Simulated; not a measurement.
Level of theory: DFT PBE, scalar-relativistic, plane waves, PAW. All cells share a 420 eV cutoff and Γ-centred k meshes spaced at most about 0.3 Å⁻¹ (about 0.25 or finer for metals, 2π included). No spin polarisation.

All energies are static (0 K, no zero-point motion).

Two forms of Ti3Al5Ni2 were relaxed alike.

A.

```
CELL_PARAMETERS angstrom
2.85312 0.00000 0.00000
0.00000 2.85312 0.00000
0.00000 0.00000 17.87513
ATOMIC_POSITIONS crystal
Ti 0.00000 0.00000 0.61300
Ti 0.00000 0.00000 0.00000
Ti 0.00000 0.00000 0.38700
Al 0.50000 0.50000 0.72395
Al 0.50000 0.50000 0.88878
Al 0.50000 0.50000 0.11122
Al 0.50000 0.50000 0.27605
Al 0.50000 0.50000 0.50000
Ni 0.00000 0.00000 0.80631
Ni 0.00000 0.00000 0.19369
```

B.

```
CELL_PARAMETERS angstrom
2.85378 0.00000 0.00000
0.00000 2.85378 0.00000
0.00000 0.00000 17.90961
ATOMIC_POSITIONS crystal
Ti 0.50000 0.50000 0.72514
Ti 0.50000 0.50000 0.50000
Ti 0.50000 0.50000 0.27486
Al 0.00000 0.00000 0.00000
Al 0.00000 0.00000 0.83584
Al 0.00000 0.00000 0.61253
Al 0.00000 0.00000 0.38747
Al 0.00000 0.00000 0.16416
Ni 0.50000 0.50000 0.91816
Ni 0.50000 0.50000 0.08184
```

Task: Which form is favoured at zero pressure, and by what margin per atom?

Result: A is lower, by 12 meV/atom. A has space group P4/mmm (No. 123), 14.6 Å³/atom and no gap on its mesh; B has space group P4/mmm (No. 123), 14.6 Å³/atom and no gap. Counting all near atoms (those within 1.25 times the shortest distance at each site; a plus sign parts nearer from farther groups; a slash parts the counts of unlike sites), A has Ti 12+1/12+2, Al 12/4+9, Ni 8+4 and B has Ti 12/12+1, Al 12/4+9/8+6, Ni 8+5. Both come from invented guesses.

The k mesh leaves some 4 meV/atom of noise in the energy of each metallic cell. Cells relaxed within their symmetry can be saddle points.
